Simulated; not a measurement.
**Calculated with an electronic-structure code: NiAgO2, settings compared**

Input:

```yaml
crystal:
  lattice:
    - [1.50614094, 2.60871595, 0.0]
    - [4.51842482, -2.60871595, 0.0]
    - [-1.50614194, 0.86956866, 6.14199045]
  atoms:
    - { symbol: Ag, position: [0.0, 0.0, 0.0] }
    - { symbol: Ag, position: [0.5, 0.5, 0.0] }
    - { symbol: O, position: [0.0, 0.1112, 0.3336] }
    - { symbol: O, position: [0.5, 0.6112, 0.3336] }
    - { symbol: O, position: [0.0, 0.8888, 0.6664] }
    - { symbol: O, position: [0.5, 0.3888, 0.6664] }
    - { symbol: Ni, position: [0.0, 0.5, 0.5], spin: 1.1 }
    - { symbol: Ni, position: [0.5, 0.0, 0.5], spin: 1.1 }
kpoints:
  mp_grid: { grid: [6, 4, 3], shift: [0, 0, 0] }
magnetization:
  spin_polarized: true
scf:
  occupations: { method: fermi_dirac }
hamiltonian:
  pseudopotentials: { kind: paw }
  xc: r2scan
basis:
  ecutwfc: 500
output:
  forces: true
  stress: true
  eigenvalues: true
```

Run with:

```bash
dft run input.yaml --threads 1 --pin off --max-ram 2560MiB --backend cpu --events-out ev --progress --plain --runs-dir out
```

Origin of the cell: a known structure type with other elements, at an estimated volume, so it need not be a known compound.

The smearing width isn't typed, so it takes its default of 0.1 eV.

Output of this run (shortened):

```
Warning: crystal.lattice misses the space group found at crystal.symmetry.tolerance 1.0e-5 in a digit that the deck types, which is why this is a warning: making the lattice exact moves one o […]
Pseudopotentials: kind: paw
Pseudopotential: Ag, paw, valence charge 19, recommended cutoff 500 eV (meta_gga), Ag.paw
Pseudopotential: O, paw, valence charge 6, recommended cutoff 500 eV (meta_gga), O.paw
Pseudopotential: Ni, paw, valence charge 18, recommended cutoff 500 eV (meta_gga), Ni.paw
Functional definition: r2SCAN
  exchange = r2scan_x(k0 = k0, k1 = k1, a1 = a1)
  correlation = r2scan_c
Crystal: 8 atoms, lattice volume = 96.530 Å³
Basis set: ecut = 500 eV, 2423 PW (Γ), exchange–correlation on 96×160×192 points (64 copies of the dense FFT grid, shifted against one another)
Bands: 61, of which v1, the nominal top of the filled ones, is band 49 counted from 1 (48 counted from 0)
[… 14 lines left out …]
Initial density: superposition of atomic densities (chi_scale 0.1, normalization cell, long waves kept (reshape's long-wave potential 0.60 eV rms))
Starting moments: Σ|m| = 2.2 μB on 2 of 8 sites
Functional: x = r2scan, c = r2scan; τ floored in thin density (d = 2e-4 eV/Å³)
SCF iter   1: F=—  HF=-29166.734215 eV  Δρ=7.64e-2  dr2=1.25e1  dr2_τ=3.72e-2  dr2_m=2.14e-1  M=1.918 μB ∫|m|=1.969 μB  defer=13
SCF iter   2: F=—  HF=-29167.524607 eV  Δρ=3.31e-2  dr2=2.62e0  dr2_τ=3.87e-2  dr2_m=4.81e-2  M=2.004 μB ∫|m|=2.167 μB  defer=177  κ⁻¹=1.0e0(r=1)
SCF iter   3: F=—  HF=-29168.056234 eV  Δρ=1.91e-2  dr2=1.02e0  dr2_τ=1.03e-2  dr2_m=1.14e-3  M=2.001 μB ∫|m|=2.276 μB  defer=182  κ⁻¹=5.1e-2(r=2)
SCF iter   4: F=—  HF=-29168.514631 eV  Δρ=9.29e-3  dr2=3.58e-1  dr2_τ=2.50e-3  dr2_m=8.92e-4  M=2.001 μB ∫|m|=2.400 μB  defer=192  κ⁻¹=7.8e-3(r=3)
SCF iter   5: F=—  HF=-29168.558988 eV  Δρ=5.13e-3  dr2=1.15e-1  dr2_τ=9.73e-4  dr2_m=1.10e-3  M=2.001 μB ∫|m|=2.539 μB  defer=209  κ⁻¹=2.5e-3(r=4)
[… 8 lines left out …]
SCF iter  14: F=—  HF=-29168.584504 eV  Δρ=1.06e-4  dr2=1.89e-5  dr2_τ=8.39e-8  dr2_m=2.59e-7  M=2.003 μB ∫|m|=2.671 μB  defer=207  κ⁻¹=1.9e-5(r=8)
SCF iter  15: F=—  HF=-29168.584503 eV  Δρ=6.88e-5  dr2=5.67e-6  dr2_τ=5.17e-8  dr2_m=1.16e-7  M=2.003 μB ∫|m|=2.671 μB  defer=207  κ⁻¹=1.8e-5(r=8)
SCF iter  16: F=—  HF=-29168.584504 eV  Δρ=1.10e-5  dr2=1.88e-7  dr2_τ=3.62e-9  dr2_m=7.27e-9  M=2.003 μB ∫|m|=2.672 μB  defer=207  κ⁻¹=4.9e-6(r=8)
SCF iter  17: F=—  HF=-29168.584505 eV  Δρ=6.21e-6  dr2=6.79e-8  dr2_τ=1.31e-9  dr2_m=2.24e-9  M=2.003 μB ∫|m|=2.672 μB  defer=207  κ⁻¹=4.6e-6(r=8)
SCF iter  18: F=-29168.584505 eV  HF=-29168.584505 eV  Δρ=5.34e-6  dr2=6.93e-8  dr2_τ=2.67e-10  dr2_m=1.63e-10  M=2.003 μB ∫|m|=2.672 μB
SCF 1 converged in 18 iterations: F = -29168.584505 eV  dr2 = 6.93e-8
this state was not tested for a lower state beside it, because the mixer in use, unlike msr1, does not test its closes by its own steps (another_mixer; see scf.mixing.algorithm and scf.lower_state_search)
SCF converged after 18 iterations
Magnetization: 2.0029 μB (50.0014 up, 47.9986 down)
Absolute magnetization: 2.6724 μB (∫|ρ↑−ρ↓|, with the PAW one-centre terms)
Spin contamination: 0.3415 ħ² per cell (⟨S²⟩ above its minimum at these occupations)
Per-site moments (μB) at R_I (Å): [(-0.062804, 0.845199), (-0.062804, 0.845199), (-0.033556, 0.832101), (-0.033556, 0.832101), (-0.033556, 0.832101), (-0.033556, 0.832101), (1.088270, 0.832101), (1.088270, 0.832101)]
Free energy (F): -29168.584505 eV
Harris-Foulkes:  -29168.584505 eV  (|F-HF|=4.04e-9)
Internal energy: -29168.468809 eV  (E = F + TS)
E sigma→0 (E₀):  -29168.526657 eV
Entropy (-TS):   -0.115696 eV (-14.462 meV/atom)
Fermi energy:    11.239159 eV
--- Per-component energies (eV) ---
  E_band       = -1536.429849
  E_kinetic    = 2297.046391
  E_local      = -14879.545068  (includes V_loc(G=0)·N_el)
  E_nonlocal   = 1633.507279
  E_hartree    = 6302.448971
  E_xc         = -799.830261
  E_vxc        = -1168.611095  (∫ρ·V_xc dr)
  E_paw        = -11763.947239  (= ΣΔE_a)
  E_vpaw       = -2104.043184  (= ΣTr[D̂ρ^β])
  E_aug_tail   = 0.004680  (compensation charges beyond the density's cutoff)
  E_vtau       = 80.336981  (kinetic-family band-sum trace: ∫τ·v_τ [+ j·A + Jᵃ·Aᵃ] dr)
  E_ewald      = -11956.407039
  E_core_change = -1.746522  (= ΣΔE_core)
[… 7 lines left out …]
  atom   4  O      0.004979    -0.002875     1.019509
  atom   5  O     -0.004979     0.002875    -1.019509
  atom   6  O     -0.004979     0.002875    -1.019509
  atom   7  Ni    -0.000000     0.000000     0.000000
  atom   8  Ni    -0.000000    -0.000000     0.000000
  max |Σ_I F_I| component: 2.22e-16 eV/Å
--- Stress (GPa, compression-positive) ---
      -10.655633      -0.076266      -0.023852
       -0.076266     -10.743697       0.013769
       -0.023809       0.013745      -5.974032
  P = ⅓ Tr σ = -9.1245 GPa (-91.245 kbar)
```

The same input was run again with these changes:

1. `basis.ecutwfc` 500 → "600 eV"
2. `scf.convergence.dr2_threshold` default → 1.0e-08; `basis.ecutwfc` 500 → "350 eV"
3. `magnetization` { spin_polarized: true } → { spin_polarized: true } (starts: random); `crystal.symmetry` default → { detect: false }; typed moments: Ag1 -1, Ag2 -2, O3 -1, O4 0.5, O5 -0.5, O6 -0.5, Ni7 1, Ni8 2
4. `basis.ecutwfc` 500 → "800 eV"; `scf.n_extra_bands` default → 4

```
 run        end  SCF iterations  P (GPa)  max force component (eV/Å)  gap on mesh (eV)  moment (μB)  ΔE(σ→0) (meV/atom)
base  converged              18    -9.12                       1.020              none         2.00                   0
   1  converged              19    -9.15                       1.020              none         2.00               -2.51
   2  converged              21    -8.91                       1.005              none         2.00               49.64
   3  converged              34    -9.12                       1.020              none         2.00                0.00
   4  converged              19    -9.16                       1.020              none         2.00               -3.69
```

Energies are compared only where functional, datasets, charge and starting cell are the same.

Not properties of the system: run 2 (too coarse or loose: `basis.ecutwfc` = "350 eV").

Caveats of the base run: one start, so the magnetic state may not be the lowest; the k mesh is coarse if the cell is a metal.

Run 2: the cutoff lies below the datasets' advice.
Run 3: typed moments were cut to what the open shells hold.

The base run ran for 38 s on 1 thread of Intel(R) Xeon(R) 6975P-C (Granite Rapids), with other jobs on the host, peak memory 0.82 GiB, from the program's own first density.
